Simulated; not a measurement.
Computed with an electronic-structure code, DFT PBE, scalar-relativistic, plane waves, PAW. Several structures of Ga3As4Se were relaxed, and the powder pattern of one of them was computed from 10° to 70° in 2θ (λ = 1.5406 Å; lines under 1 % are left out).

Cu Kα1 powder pattern (kinematic, no thermal factors).
| 2θ (°) | relative intensity |
| --- | --- |
| 32.95 | 100 |
| 47.30 | 72 |
| 58.85 | 25 |
| 69.12 | 11 |

Problem. Which structure gives it?
A.

```cif
data_structure
_symmetry_space_group_name_H-M 'P3m1'
_symmetry_Int_Tables_number 156
_cell_length_a 4.0299
_cell_length_b 4.0299
_cell_length_c 14.5663
_cell_angle_alpha 90.000
_cell_angle_beta 90.000
_cell_angle_gamma 120.000
_cell_volume 204.87
loop_
_atom_site_label
_atom_site_type_symbol
_atom_site_symmetry_multiplicity
_atom_site_Wyckoff_symbol
_atom_site_fract_x
_atom_site_fract_y
_atom_site_fract_z
_atom_site_occupancy
Ga1 Ga 1 b 0.33333 0.66667 0.07282 1
Ga2 Ga 1 c 0.66667 0.33333 0.30096 1
Ga3 Ga 1 a 0.00000 0.00000 0.52982 1
As1 As 1 b 0.33333 0.66667 0.24245 1
As2 As 1 c 0.66667 0.33333 0.47164 1
As3 As 1 a 0.00000 0.00000 0.70278 1
As4 As 1 b 0.33333 0.66667 0.77457 1
Se1 Se 1 a 0.00000 0.00000 0.00297 1
```

B.

```cif
data_structure
_symmetry_space_group_name_H-M 'R3m:H'
_symmetry_Int_Tables_number 160
_cell_length_a 7.8954
_cell_length_b 7.8954
_cell_length_c 11.4320
_cell_angle_alpha 90.000
_cell_angle_beta 90.000
_cell_angle_gamma 120.000
_cell_volume 617.16
loop_
_atom_site_label
_atom_site_type_symbol
_atom_site_symmetry_multiplicity
_atom_site_Wyckoff_symbol
_atom_site_fract_x
_atom_site_fract_y
_atom_site_fract_z
_atom_site_occupancy
Ga1 Ga 9 b 0.64207 0.82104 0.33695 1
As1 As 9 b 0.98955 0.49477 0.23002 1
As2 As 3 a 0.33333 0.66667 0.66503 1
Se1 Se 3 a 0.33333 0.66667 0.96739 1
```

C.

```cif
data_structure
_symmetry_space_group_name_H-M 'Pm-3m'
_symmetry_Int_Tables_number 221
_cell_length_a 5.4318
_cell_length_b 5.4318
_cell_length_c 5.4318
_cell_angle_alpha 90.000
_cell_angle_beta 90.000
_cell_angle_gamma 90.000
_cell_volume 160.26
loop_
_atom_site_label
_atom_site_type_symbol
_atom_site_symmetry_multiplicity
_atom_site_Wyckoff_symbol
_atom_site_fract_x
_atom_site_fract_y
_atom_site_fract_z
_atom_site_occupancy
Ga1 Ga 3 d 0.50000 0.00000 0.00000 1
As1 As 3 c 0.00000 0.50000 0.50000 1
As2 As 1 b 0.50000 0.50000 0.50000 1
Se1 Se 1 a 0.00000 0.00000 0.00000 1
```

Solution. C. Its strongest line, at 2θ = 32.95°, has d = λ/(2 sin θ) = 2.716 Å and is the (2 0 0) reflection of the conventional Pm-3m cell with a = 5.432 Å. The others have their strongest lines at 26.2° (A); 27.2° (B).

The cells needn't be stable.
